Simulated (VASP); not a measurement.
# Settings for SrO: self-consistent run

SrO, Fm-3m (no. 225), 2 atoms in the cell. LDA; PAW potentials Sr_sv, O (LDA set). VASP 6.6.1.

Wanted: levels at the zone centre within 0.003 eV.

What the run is for: levels.

Caution: the series after EDIFF ran at its loose choice, so their scatter is partly unfinished convergence.

Levels at the zone centre: counted from the valence top at that point.

POSCAR:
```
SrO
1.0
    0.0000000000      2.5663000000      2.5663000000
    2.5663000000      0.0000000000      2.5663000000
    2.5663000000      2.5663000000      0.0000000000
Sr O
1 1
Direct
    0.5000000000      0.5000000000      0.5000000000
    0.0000000000      0.0000000000      0.0000000000
```

The series start from Plane-wave cutoff (eV): 520; k-point mesh: 8 × 8 × 8; Precision mode (PREC): Accurate; Electronic threshold (eV): 1e-6; Bands in all (NBANDS): 18; Electronic algorithm: ALGO=Normal; Delay and inner steps: defaults; Placing of the Fermi level (EFERMI): EFERMI=MIDGAP. Each series keeps the choices made before it, and each single choice may use up half of a tolerance.

## Plane-wave cutoff (eV)

| Plane-wave cutoff (eV) | Levels at the zone centre, largest deviation (eV) | SCF iterations | Time (s) |
|---|---|---|---|
| 320 | 0.0264 | 13 | 3.7 |
| 400 | 0.0001 | 13 | 3.7 |
| 460 | 0.0029 | 13 | 7.6 |
| 520 | 0.0032 | 13 | 7.1 |
| 600 | 0.0022 | 13 | 9.7 |
| 700 | 0.0006 | 13 | 7.8 |
| 840 (reference) | 0.0000 | 13 | 12 |

Chosen: 700, the loosest value from which every tighter one stays within half of the tolerance.

## k-point mesh

| k-point mesh | Levels at the zone centre, largest deviation (eV) | SCF iterations | Time (s) |
|---|---|---|---|
| 3 × 3 × 3 | 0.0314 | 13 | 2.3 |
| 4 × 4 × 4 | 0.0061 | 13 | 3.0 |
| 5 × 5 × 5 | 0.0013 | 13 | 3.6 |
| 6 × 6 × 6 | 0.0003 | 13 | 6.1 |
| 8 × 8 × 8 | 0.0001 | 13 | 7.8 |
| 9 × 9 × 9 | 0.0000 | 13 | 11 |
| 12 × 12 × 12 | 0.0000 | 13 | 17 |
| 15 × 15 × 15 (reference) | 0.0000 | 13 | 28 |

Chosen: 5 × 5 × 5.

## Precision mode (PREC)

| Precision mode (PREC) | Levels at the zone centre, largest deviation (eV) | SCF iterations | Time (s) |
|---|---|---|---|
| SingleN | 0.0000 | 13 | 2.0 |
| Normal | 0.0000 | 13 | 2.2 |
| Accurate (reference) | 0.0000 | 13 | 3.6 |

Chosen: SingleN.

## Electronic threshold (eV)

| Electronic threshold (eV) | Levels at the zone centre, largest deviation (eV) | SCF iterations | Time (s) |
|---|---|---|---|
| 0.001 | 0.0157 | 9 | 1.6 |
| 0.0001 | 0.0001 | 11 | 1.7 |
| 1e-5 | 0.0002 | 12 | 1.8 |
| 1e-6 | 0.0000 | 13 | 2.0 |
| 1e-7 | 0.0000 | 13 | 2.5 |
| 1e-8 (reference) | 0.0000 | 14 | 2.6 |

Chosen: 0.0001.

## Bands in all (NBANDS)

| Bands in all (NBANDS) | Levels at the zone centre, largest deviation (eV) | SCF iterations | Time (s) |
|---|---|---|---|
| 9 | 0.0021 | 11 | 1.2 |
| 10 | 0.0003 | 11 | 1.5 |
| 12 | 0.0046 | 10 | 1.8 |
| 14 | 0.0005 | 11 | 2.5 |
| 18 | 0.0004 | 11 | 1.7 |
| 28 (reference) | 0.0000 | 11 | 2.5 |

Chosen: 14.

All of these runs have EDIFF = 0.0001, as chosen above, so part of the differences may be unfinished self-consistency or another electronic state.

The chosen value ran slower here than the next tighter one.

## Electronic algorithm

| Electronic algorithm | Levels at the zone centre, largest deviation (eV) | SCF iterations | Time (s) |
|---|---|---|---|
| ALGO=Normal | 0.0000 | 11 | 2.5 |
| ALGO=Fast | 0.0011 | 12 | 1.7 |
| ALGO=VeryFast | 0.0001 | 20 | 2.4 |
| ALGO=All ISEARCH=1 | 0.0017 | 13 | 1.9 |
| ALGO=All ISEARCH=0 | 0.0017 | 13 | 1.9 |
| ALGO=Damped TIME=0.4 | 0.0026 | 23 | 2.3 |
| ALGO=Damped TIME=0.1 | 0.0058 | 41 | 3.4 |

Chosen: ALGO=Fast, the fastest of those that stay within half of the tolerance.

All of these runs have EDIFF = 0.0001, as chosen above, so part of the differences may be unfinished self-consistency or another electronic state.

## Delay and inner steps

| Delay and inner steps | Levels at the zone centre, largest deviation (eV) | SCF iterations | Time (s) |
|---|---|---|---|
| defaults | 0.0000 | 12 | 1.7 |
| NELMDL=-2 | 0.0039 | 14 | 2.2 |
| NELMDL=-8 | 0.0003 | 15 | 2.1 |
| NELMDL=-12 | 0.0003 | 19 | 2.4 |
| NRMM=2 | 0.0044 | 13 | 2.4 |
| NRMM=6 | 0.0004 | 12 | 2.4 |
| WEIMIN=0.001 | 0.0043 | 12 | 2.4 |

Chosen: defaults; no other choice that stays within half of the tolerance saves 30 % of the time.

## Placing of the Fermi level (EFERMI)

| Placing of the Fermi level (EFERMI) | Levels at the zone centre, largest deviation (eV) | SCF iterations | Time (s) |
|---|---|---|---|
| EFERMI=MIDGAP | 0.0000 | 12 | 1.7 |
| EFERMI=LEGACY | 0.0000 | 12 | 2.8 |

Chosen: EFERMI=MIDGAP.

## All choices together

| Input | Levels at the zone centre, largest deviation (eV) |
|---|---|
| the program's defaults (naive) | 0.0039 |
| chosen settings | 0.0019 |
| reference settings throughout | 0.0000 |

The tolerance is met.

Values of the reference run: Levels at the zone centre: 0, 0, 3.843 eV from the valence top at Gamma.

## The input

INCAR:
```
GGA = CA ; ISMEAR = 0
SIGMA = 0.03 ; LWAVE = F
LCHARG = F ; ISIF = 2
PREC = SingleN ; LASPH = T
LREAL = F ; ALGO = Fast
EDIFF = 1E-4 ; NELM = 120
GGA_COMPAT = F ; ENCUT = 700
EFERMI = MIDGAP ; NBANDS = 14
```

KPOINTS:
```
Automatic mesh
0
Gamma
  5 5 5
  0 0 0
```

Commands:
```
cat potpaw_LDA.64/Sr_sv/POTCAR potpaw_LDA.64/O/POTCAR > POTCAR
mpirun -np 1 vasp_std > vasp.out
```

The chosen input took VASP 6.6.1 1.7 s on 1 core (Intel Xeon 6975P-C (Granite Rapids)), a shared host.

## An input that fails: too few electronic steps

The electronic loop stops at its limit of 7 steps.

Changes against the starting input:
```
- NELM = 120
+ NELM = 7
```
